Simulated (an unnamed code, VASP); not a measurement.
## BN (regrown after partial melting: BN, (100)) in two plane-wave programs

Wanted: the spread between two codes on one cell, functional and k mesh. The cell is taken from a series of runs on this material, whose earlier steps may have relaxed, scaled, displaced or heated it; both programs get it as it stands.

Calculated with the unnamed code; plane waves, with VASP 6.6.1 beside it; PBE.

## (1) The structure

The cell holds 216 atoms: 108 B and 108 N. Cell: a = 10.860 Å, b = 10.860 Å, c = 10.545 Å, α = 90.0°, β = 90.0°, γ = 90.0°. It derives from BN (zincblende BN). As first built, before any earlier steps moved the atoms or strained the cell (in the runner's words): A 3 x 3 x 3 block of zincblende BN (a = 3.62 A) with its (100) planes normal to z; the lower 33 % held fixed, the rest melted at 7000 K for 10 ps and cooled to 500 K at 100 K/ps with the ExTeP (Los et al., Phys. Rev. B 96, 184108 (2017)); then all atoms free for 10 ps at 500 K, the cell's length along z at zero stress. Minimised at fixed cell. . The structure's axis is c.

## (2) VASP: single point, PBE

With cell and atoms fixed, the geometry can't cause a difference; cores, projectors, grids and the points listed under the comparison can.

Lines of VASP's logs that name or quote its potential files are left out.

Input file INCAR:

```
SYSTEM = BN
PREC = Accurate
ENCUT = 600
EDIFF = 1E-06
NELM = 120
ISMEAR = 0
SIGMA = 0.05
LREAL = Auto
ALGO = Normal
GGA = PE
NBANDS = 583
LORBIT = 11
LWAVE = .FALSE.
LCHARG = .FALSE.
ISIF = 2
LASPH = .TRUE.
GGA_COMPAT = .FALSE.
EFERMI = MIDGAP
```

Input file POSCAR:

```
BN
1.0
   10.8600000000      0.0000000000      0.0000000000
    0.0000000000     10.8600000000      0.0000000000
    0.0000000000      0.0000000000     10.5445300000
B N
108 108
Direct
    0.9539100000      0.4986500000      0.7994700000
    0.9539100000      0.6653200000      0.9661400000
    0.1205800000      0.4986500000      0.9661400000
    0.1205800000      0.6653200000      0.7994700000
    0.9539100000      0.8319900000      0.7994700000
    0.9539100000      0.9986500000      0.9661400000
    0.1205800000      0.8319900000      0.9661400000
    0.1205800000      0.9986500000      0.7994700000
    0.9539100000      0.1653200000      0.7994700000
    0.9539100000      0.3319900000      0.9661400000
    0.1205800000      0.1653200000      0.9661400000
    0.1205800000      0.3319900000      0.7994700000
    0.2872400000      0.4986500000      0.7994700000
    0.2872400000      0.6653200000      0.9661400000
    0.4539100000      0.4986500000      0.9661400000
    0.4539100000      0.6653200000      0.7994700000
    0.2872400000      0.8319900000      0.7994700000
    0.2872400000      0.9986500000      0.9661400000
    0.4539100000      0.8319900000      0.9661400000
    0.4539100000      0.9986500000      0.7994700000
    0.2872400000      0.1653200000      0.7994700000
    0.2872400000      0.3319900000      0.9661400000
    0.4539100000      0.1653200000      0.9661400000
    0.4539100000      0.3319900000      0.7994700000
    0.6205800000      0.4986500000      0.7994700000
    0.6205800000      0.6653200000      0.9661400000
    0.7872400000      0.4986500000      0.9661400000
    0.7872400000      0.6653200000      0.7994700000
    0.6205800000      0.8319900000      0.7994700000
    0.6205800000      0.9986500000      0.9661400000
[... 180 atom lines left out ...]
    0.8705800000      0.2486500000      0.3828000000
    0.8705800000      0.4153200000      0.2161400000
    0.7039100000      0.2486500000      0.5494700000
    0.7039100000      0.4153200000      0.7161400000
    0.8705800000      0.2486500000      0.7161400000
    0.8705800000      0.4153200000      0.5494700000
```

Input file KPOINTS:

```
Automatic mesh
0
Gamma
1 1 1
0 0 0
```

PAW data sets: B and N (PBE family, release 64).

The run is started by

```
> export OMP_NUM_THREADS=3
> mpirun -np 1 vasp_gam
```

Output:

```text
[banner, memory and clock lines left out]
running    1 mpi-ranks, on    1 nodes
[...]
Offloading initialized ...    1 GPUs detected
[...]
LDA part: xc-table for (Slater+PW92), standard interpolation
 POSCAR, INCAR and KPOINTS ok, starting setup
[...]
entering main loop
       N       E                     dE             d eps       ncg     rms          rms(c)
DAV:   1     0.793451385459E+04    0.79345E+04   -0.57625E+05  1166   0.175E+03
DAV:   2    -0.130794883371E+04   -0.92425E+04   -0.87823E+04  1485   0.457E+02
DAV:   3    -0.197781452518E+04   -0.66987E+03   -0.66429E+03  1468   0.129E+02
DAV:   4    -0.199014596457E+04   -0.12331E+02   -0.12285E+02  1420   0.177E+01
[...]
DAV:  12    -0.188138009185E+04   -0.11821E-03   -0.43440E-04  1372   0.323E-02    0.260E-02
DAV:  13    -0.188138010069E+04   -0.88426E-05   -0.63886E-06  1428   0.465E-03    0.117E-02
DAV:  14    -0.188138010161E+04   -0.92356E-06   -0.56483E-07   884   0.126E-03
   1 F= -.18813801E+04 E0= -.18813801E+04  d E =0.000000E+00
```

OUTCAR, selected parts (step 2):

```text
  FREE ENERGIE OF THE ION-ELECTRON SYSTEM (eV)
  ---------------------------------------------------
  free  energy   TOTEN  =     -1881.3801016121 eV

  energy  without entropy=    -1881.3801016121  energy(sigma->0) =    -1881.38010161
```

The run ends at a pressure of 13.25 GPa, with forces up to 0.0043 eV/Å.

## (3) the unnamed code: single point, PBE

The unnamed code runs on its default PAW (the set named soft_2) files.

The same cell, functional, mesh and smearing now go to the unnamed code, which takes its cutoff from its data sets.

Input file input.yaml:

```yaml
crystal:
  lattice:
    - [10.86, 0.0, 0.0]
    - [0.0, 10.86, 0.0]
    - [0.0, 0.0, 10.54453]
  atoms:
    - { symbol: B, position: [0.95391, 0.49865, 0.79947] }
    - { symbol: "N", position: [0.03724, 0.58199, 0.8828] }
    - { symbol: B, position: [0.95391, 0.66532, 0.96614] }
    - { symbol: "N", position: [0.03724, 0.74865, 0.04947] }
    - { symbol: B, position: [0.12058, 0.49865, 0.96614] }
    - { symbol: "N", position: [0.20391, 0.58199, 0.04947] }
    - { symbol: B, position: [0.12058, 0.66532, 0.79947] }
    - { symbol: "N", position: [0.20391, 0.74865, 0.8828] }
    - { symbol: B, position: [0.95391, 0.83199, 0.79947] }
    - { symbol: "N", position: [0.03724, 0.91532, 0.8828] }
    - { symbol: B, position: [0.95391, 0.99865, 0.96614] }
    - { symbol: "N", position: [0.03724, 0.08199, 0.04947] }
    - { symbol: B, position: [0.12058, 0.83199, 0.96614] }
    - { symbol: "N", position: [0.20391, 0.91532, 0.04947] }
    - { symbol: B, position: [0.12058, 0.99865, 0.79947] }
    - { symbol: "N", position: [0.20391, 0.08199, 0.8828] }
    - { symbol: B, position: [0.95391, 0.16532, 0.79947] }
    - { symbol: "N", position: [0.03724, 0.24865, 0.8828] }
    - { symbol: B, position: [0.95391, 0.33199, 0.96614] }
    - { symbol: "N", position: [0.03724, 0.41532, 0.04947] }
    - { symbol: B, position: [0.12058, 0.16532, 0.96614] }
    - { symbol: "N", position: [0.20391, 0.24865, 0.04947] }
    - { symbol: B, position: [0.12058, 0.33199, 0.79947] }
    - { symbol: "N", position: [0.20391, 0.41532, 0.8828] }
    - { symbol: B, position: [0.28724, 0.49865, 0.79947] }
    - { symbol: "N", position: [0.37058, 0.58199, 0.8828] }
    - { symbol: B, position: [0.28724, 0.66532, 0.96614] }
    - { symbol: "N", position: [0.37058, 0.74865, 0.04947] }
    - { symbol: B, position: [0.45391, 0.49865, 0.96614] }
    - { symbol: "N", position: [0.53724, 0.58199, 0.04947] }
    - { symbol: B, position: [0.45391, 0.66532, 0.79947] }
    - { symbol: "N", position: [0.53724, 0.74865, 0.8828] }
    - { symbol: B, position: [0.28724, 0.83199, 0.79947] }
    - { symbol: "N", position: [0.37058, 0.91532, 0.8828] }
    - { symbol: B, position: [0.28724, 0.99865, 0.96614] }
    - { symbol: "N", position: [0.37058, 0.08199, 0.04947] }
    - { symbol: B, position: [0.45391, 0.83199, 0.96614] }
    - { symbol: "N", position: [0.53724, 0.91532, 0.04947] }
    - { symbol: B, position: [0.45391, 0.99865, 0.79947] }
    - { symbol: "N", position: [0.53724, 0.08199, 0.8828] }
    - { symbol: B, position: [0.28724, 0.16532, 0.79947] }
    - { symbol: "N", position: [0.37058, 0.24865, 0.8828] }
    - { symbol: B, position: [0.28724, 0.33199, 0.96614] }
    - { symbol: "N", position: [0.37058, 0.41532, 0.04947] }
    - { symbol: B, position: [0.45391, 0.16532, 0.96614] }
    - { symbol: "N", position: [0.53724, 0.24865, 0.04947] }
    - { symbol: B, position: [0.45391, 0.33199, 0.79947] }
    - { symbol: "N", position: [0.53724, 0.41532, 0.8828] }
    - { symbol: B, position: [0.62058, 0.49865, 0.79947] }
    - { symbol: "N", position: [0.70391, 0.58199, 0.8828] }
    - { symbol: B, position: [0.62058, 0.66532, 0.96614] }
    - { symbol: "N", position: [0.70391, 0.74865, 0.04947] }
    - { symbol: B, position: [0.78724, 0.49865, 0.96614] }
    - { symbol: "N", position: [0.87058, 0.58199, 0.04947] }
    - { symbol: B, position: [0.78724, 0.66532, 0.79947] }
    - { symbol: "N", position: [0.87058, 0.74865, 0.8828] }
    - { symbol: B, position: [0.62058, 0.83199, 0.79947] }
    - { symbol: "N", position: [0.70391, 0.91532, 0.8828] }
    - { symbol: B, position: [0.62058, 0.99865, 0.96614] }
    - { symbol: "N", position: [0.70391, 0.08199, 0.04947] }
    - { symbol: B, position: [0.78724, 0.83199, 0.96614] }
    - { symbol: "N", position: [0.87058, 0.91532, 0.04947] }
    - { symbol: B, position: [0.78724, 0.99865, 0.79947] }
    - { symbol: "N", position: [0.87058, 0.08199, 0.8828] }
    - { symbol: B, position: [0.62058, 0.16532, 0.79947] }
    - { symbol: "N", position: [0.70391, 0.24865, 0.8828] }
    - { symbol: B, position: [0.62058, 0.33199, 0.96614] }
    - { symbol: "N", position: [0.70391, 0.41532, 0.04947] }
    - { symbol: B, position: [0.78724, 0.16532, 0.96614] }
    - { symbol: "N", position: [0.87058, 0.24865, 0.04947] }
    - { symbol: B, position: [0.78724, 0.33199, 0.79947] }
    - { symbol: "N", position: [0.87058, 0.41532, 0.8828] }
    - { symbol: B, position: [0.95391, 0.49865, 0.1328] }
    - { symbol: "N", position: [0.03724, 0.58199, 0.21614] }
    - { symbol: B, position: [0.95391, 0.66532, 0.29947] }
    - { symbol: "N", position: [0.03724, 0.74865, 0.3828] }
    - { symbol: B, position: [0.12058, 0.49865, 0.29947] }
    - { symbol: "N", position: [0.20391, 0.58199, 0.3828] }
    - { symbol: B, position: [0.12058, 0.66532, 0.1328] }
    - { symbol: "N", position: [0.20391, 0.74865, 0.21614] }
    - { symbol: B, position: [0.95391, 0.49865, 0.46614] }
    - { symbol: "N", position: [0.03724, 0.58199, 0.54947] }
    - { symbol: B, position: [0.95391, 0.66532, 0.6328] }
    - { symbol: "N", position: [0.03724, 0.74865, 0.71614] }
    - { symbol: B, position: [0.12058, 0.49865, 0.6328] }
    - { symbol: "N", position: [0.20391, 0.58199, 0.71614] }
    - { symbol: B, position: [0.12058, 0.66532, 0.46614] }
    - { symbol: "N", position: [0.20391, 0.74865, 0.54947] }
    - { symbol: B, position: [0.95391, 0.83199, 0.1328] }
    - { symbol: "N", position: [0.03724, 0.91532, 0.21614] }
    - { symbol: B, position: [0.95391, 0.99865, 0.29947] }
    - { symbol: "N", position: [0.03724, 0.08199, 0.3828] }
    - { symbol: B, position: [0.12058, 0.83199, 0.29947] }
    - { symbol: "N", position: [0.20391, 0.91532, 0.3828] }
    - { symbol: B, position: [0.12058, 0.99865, 0.1328] }
    - { symbol: "N", position: [0.20391, 0.08199, 0.21614] }
    - { symbol: B, position: [0.95391, 0.83199, 0.46614] }
    - { symbol: "N", position: [0.03724, 0.91532, 0.54947] }
    - { symbol: B, position: [0.95391, 0.99865, 0.6328] }
    - { symbol: "N", position: [0.03724, 0.08199, 0.71614] }
    - { symbol: B, position: [0.12058, 0.83199, 0.6328] }
    - { symbol: "N", position: [0.20391, 0.91532, 0.71614] }
    - { symbol: B, position: [0.12058, 0.99865, 0.46614] }
    - { symbol: "N", position: [0.20391, 0.08199, 0.54947] }
    - { symbol: B, position: [0.95391, 0.16532, 0.1328] }
    - { symbol: "N", position: [0.03724, 0.24865, 0.21614] }
    - { symbol: B, position: [0.95391, 0.33199, 0.29947] }
    - { symbol: "N", position: [0.03724, 0.41532, 0.3828] }
    - { symbol: B, position: [0.12058, 0.16532, 0.29947] }
    - { symbol: "N", position: [0.20391, 0.24865, 0.3828] }
    - { symbol: B, position: [0.12058, 0.33199, 0.1328] }
    - { symbol: "N", position: [0.20391, 0.41532, 0.21614] }
    - { symbol: B, position: [0.95391, 0.16532, 0.46614] }
    - { symbol: "N", position: [0.03724, 0.24865, 0.54947] }
    - { symbol: B, position: [0.95391, 0.33199, 0.6328] }
    - { symbol: "N", position: [0.03724, 0.41532, 0.71614] }
    - { symbol: B, position: [0.12058, 0.16532, 0.6328] }
    - { symbol: "N", position: [0.20391, 0.24865, 0.71614] }
    - { symbol: B, position: [0.12058, 0.33199, 0.46614] }
    - { symbol: "N", position: [0.20391, 0.41532, 0.54947] }
    - { symbol: B, position: [0.28724, 0.49865, 0.1328] }
    - { symbol: "N", position: [0.37058, 0.58199, 0.21614] }
    - { symbol: B, position: [0.28724, 0.66532, 0.29947] }
    - { symbol: "N", position: [0.37058, 0.74865, 0.3828] }
    - { symbol: B, position: [0.45391, 0.49865, 0.29947] }
    - { symbol: "N", position: [0.53724, 0.58199, 0.3828] }
    - { symbol: B, position: [0.45391, 0.66532, 0.1328] }
    - { symbol: "N", position: [0.53724, 0.74865, 0.21614] }
    - { symbol: B, position: [0.28724, 0.49865, 0.46614] }
    - { symbol: "N", position: [0.37058, 0.58199, 0.54947] }
    - { symbol: B, position: [0.28724, 0.66532, 0.6328] }
    - { symbol: "N", position: [0.37058, 0.74865, 0.71614] }
    - { symbol: B, position: [0.45391, 0.49865, 0.6328] }
    - { symbol: "N", position: [0.53724, 0.58199, 0.71614] }
    - { symbol: B, position: [0.45391, 0.66532, 0.46614] }
    - { symbol: "N", position: [0.53724, 0.74865, 0.54947] }
    - { symbol: B, position: [0.28724, 0.83199, 0.1328] }
    - { symbol: "N", position: [0.37058, 0.91532, 0.21614] }
    - { symbol: B, position: [0.28724, 0.99865, 0.29947] }
    - { symbol: "N", position: [0.37058, 0.08199, 0.3828] }
    - { symbol: B, position: [0.45391, 0.83199, 0.29947] }
    - { symbol: "N", position: [0.53724, 0.91532, 0.3828] }
    - { symbol: B, position: [0.45391, 0.99865, 0.1328] }
    - { symbol: "N", position: [0.53724, 0.08199, 0.21614] }
    - { symbol: B, position: [0.28724, 0.83199, 0.46614] }
    - { symbol: "N", position: [0.37058, 0.91532, 0.54947] }
    - { symbol: B, position: [0.28724, 0.99865, 0.6328] }
    - { symbol: "N", position: [0.37058, 0.08199, 0.71614] }
    - { symbol: B, position: [0.45391, 0.83199, 0.6328] }
    - { symbol: "N", position: [0.53724, 0.91532, 0.71614] }
    - { symbol: B, position: [0.45391, 0.99865, 0.46614] }
    - { symbol: "N", position: [0.53724, 0.08199, 0.54947] }
    - { symbol: B, position: [0.28724, 0.16532, 0.1328] }
    - { symbol: "N", position: [0.37058, 0.24865, 0.21614] }
    - { symbol: B, position: [0.28724, 0.33199, 0.29947] }
    - { symbol: "N", position: [0.37058, 0.41532, 0.3828] }
    - { symbol: B, position: [0.45391, 0.16532, 0.29947] }
    - { symbol: "N", position: [0.53724, 0.24865, 0.3828] }
    - { symbol: B, position: [0.45391, 0.33199, 0.1328] }
    - { symbol: "N", position: [0.53724, 0.41532, 0.21614] }
    - { symbol: B, position: [0.28724, 0.16532, 0.46614] }
    - { symbol: "N", position: [0.37058, 0.24865, 0.54947] }
    - { symbol: B, position: [0.28724, 0.33199, 0.6328] }
    - { symbol: "N", position: [0.37058, 0.41532, 0.71614] }
    - { symbol: B, position: [0.45391, 0.16532, 0.6328] }
    - { symbol: "N", position: [0.53724, 0.24865, 0.71614] }
    - { symbol: B, position: [0.45391, 0.33199, 0.46614] }
    - { symbol: "N", position: [0.53724, 0.41532, 0.54947] }
    - { symbol: B, position: [0.62058, 0.49865, 0.1328] }
    - { symbol: "N", position: [0.70391, 0.58199, 0.21614] }
    - { symbol: B, position: [0.62058, 0.66532, 0.29947] }
    - { symbol: "N", position: [0.70391, 0.74865, 0.3828] }
    - { symbol: B, position: [0.78724, 0.49865, 0.29947] }
    - { symbol: "N", position: [0.87058, 0.58199, 0.3828] }
    - { symbol: B, position: [0.78724, 0.66532, 0.1328] }
    - { symbol: "N", position: [0.87058, 0.74865, 0.21614] }
    - { symbol: B, position: [0.62058, 0.49865, 0.46614] }
    - { symbol: "N", position: [0.70391, 0.58199, 0.54947] }
    - { symbol: B, position: [0.62058, 0.66532, 0.6328] }
    - { symbol: "N", position: [0.70391, 0.74865, 0.71614] }
    - { symbol: B, position: [0.78724, 0.49865, 0.6328] }
    - { symbol: "N", position: [0.87058, 0.58199, 0.71614] }
    - { symbol: B, position: [0.78724, 0.66532, 0.46614] }
    - { symbol: "N", position: [0.87058, 0.74865, 0.54947] }
    - { symbol: B, position: [0.62058, 0.83199, 0.1328] }
    - { symbol: "N", position: [0.70391, 0.91532, 0.21614] }
    - { symbol: B, position: [0.62058, 0.99865, 0.29947] }
    - { symbol: "N", position: [0.70391, 0.08199, 0.3828] }
    - { symbol: B, position: [0.78724, 0.83199, 0.29947] }
    - { symbol: "N", position: [0.87058, 0.91532, 0.3828] }
    - { symbol: B, position: [0.78724, 0.99865, 0.1328] }
    - { symbol: "N", position: [0.87058, 0.08199, 0.21614] }
    - { symbol: B, position: [0.62058, 0.83199, 0.46614] }
    - { symbol: "N", position: [0.70391, 0.91532, 0.54947] }
    - { symbol: B, position: [0.62058, 0.99865, 0.6328] }
    - { symbol: "N", position: [0.70391, 0.08199, 0.71614] }
    - { symbol: B, position: [0.78724, 0.83199, 0.6328] }
    - { symbol: "N", position: [0.87058, 0.91532, 0.71614] }
    - { symbol: B, position: [0.78724, 0.99865, 0.46614] }
    - { symbol: "N", position: [0.87058, 0.08199, 0.54947] }
    - { symbol: B, position: [0.62058, 0.16532, 0.1328] }
    - { symbol: "N", position: [0.70391, 0.24865, 0.21614] }
    - { symbol: B, position: [0.62058, 0.33199, 0.29947] }
    - { symbol: "N", position: [0.70391, 0.41532, 0.3828] }
    - { symbol: B, position: [0.78724, 0.16532, 0.29947] }
    - { symbol: "N", position: [0.87058, 0.24865, 0.3828] }
    - { symbol: B, position: [0.78724, 0.33199, 0.1328] }
    - { symbol: "N", position: [0.87058, 0.41532, 0.21614] }
    - { symbol: B, position: [0.62058, 0.16532, 0.46614] }
    - { symbol: "N", position: [0.70391, 0.24865, 0.54947] }
    - { symbol: B, position: [0.62058, 0.33199, 0.6328] }
    - { symbol: "N", position: [0.70391, 0.41532, 0.71614] }
    - { symbol: B, position: [0.78724, 0.16532, 0.6328] }
    - { symbol: "N", position: [0.87058, 0.24865, 0.71614] }
    - { symbol: B, position: [0.78724, 0.33199, 0.46614] }
    - { symbol: "N", position: [0.87058, 0.41532, 0.54947] }
kpoints:
  mp_grid: { grid: [1, 1, 1] }
hamiltonian:
  xc: pbe
scf:
  occupations: { method: gaussian, width: 0.05 }
output:
  forces: true
  stress: true
  populations: true
  dos:
    method: { smearing: { sigma: 0.15 } }
    de: 0.1
    projected:
      site_lists:
        B: [B]
        "N": ["N"]
        crystal: [0, 1, 2, 3, 4, 5, 6, 7, 8, 9, 10, 11, 12, 13, 14, 15, 16, 17, 18, 19, 20, 21, 22, 23, 24, 25, 26, 27, 28, 29, 30, 31, 32, 33, 34, 35, 36, 37, 38, 39, 40, 41, 42, 43, 44, 45, 46, 47, 48, 49, 50, 51, 52, 53, 54, 55, 56, 57, 58, 59, 60, 61, 62, 63, 64, 65, 66, 67, 68, 69, 70, 71]
  eigenvalues: true
  write_density: true
  write_potential: true
  volumetric_format: npy
  elf: true
```

The run is started by

```
> dft run input.yaml --threads 4 --pin off --max-ram 8192MiB --backend cpu --events-out ev --progress --plain --runs-dir out
```

Output:

```text
Warning: the atoms were moved onto the symmetric positions of the space group found under crystal.symmetry.tolerance 1.0e-5 (fractional; no operation is sought that the atoms, as they stand in a round, miss by more than twice it, and no atom is moved by as much as it), and the run uses the moved positions. Before a round's move an operation carried an atom to 1.24e-4 Å from where it should land, the largest such dist [...]
[...]
--- Löwdin populations: 216 sites ---
  site symbol       q [e]
     0      B      2.6918
     1      N      5.2798
     2      B      2.6918
     3      N      5.2798
     4      B      2.6918
     5      N      5.2798
     6      B      2.6918
     7      N      5.2798
     8      B      2.6918
     9      N      5.2798
    10      B      2.6918
    11      N      5.2798
    12      B      2.6918
    13      N      5.2798
    14      B      2.6918
    15      N      5.2798
    16      B      2.6918
    17      N      5.2798
    18      B      2.6918
    19      N      5.2798
    20      B      2.6918
    21      N      5.2798
    22      B      2.6918
    23      N      5.2798
[...]
208      B      2.6918
   209      N      5.2798
   210      B      2.6918
   211      N      5.2798
   212      B      2.6918
   213      N      5.2798
   214      B      2.6918
   215      N      5.2798
  spilling = 0.003540 (of n_electrons = 864.000000)
```

The job ended after 33 s (4 threads of Arm Neoverse V2, shared host; peak memory 2.1 GiB).

## (4) Differences

Known differences besides the potentials themselves: the unnamed code takes its cutoff from its data sets, VASP runs at 600 eV. Total energies have different zeros and are not compared.

Compared:

| quantity | unnamed code | VASP | difference |
| --- | --- | --- | --- |
| pressure (GPa) | 13.24 | 13.25 | -0.01 |
| gap on the k mesh (eV) | 3.966 | 3.954 | +0.012 |

The largest component of a force difference here is 2 meV/Å. A gap on the mesh is an upper bound, since the band edges may lie between its points.

## (5) What came out

| Item | Value |
| --- | --- |
| difference in gap on the k mesh (single point, PBE) | 0.012 eV |

What this shows: The difference in gap on the k mesh is 0.012 eV (single point, PBE), within the 0.08 eV picked in this series as the mark of a large difference. How closely two codes agree says nothing of how well the functional describes the real material.

[Lines on the potential files, build, host, timing and source positions are cut from VASP's logs without a mark.]

[Logs are printed without paths, hosts, clocks, repeated set-up lines and the standing remarks that a program may print on its own settings, such as how far it seeks lower states.]

[Hosts, paths, dates, database ids (printed as entryN), source tags and the programs' standing remarks are cut or masked in the printed files.]

[VASP runs that did not converge can be left out without a line of their own.]
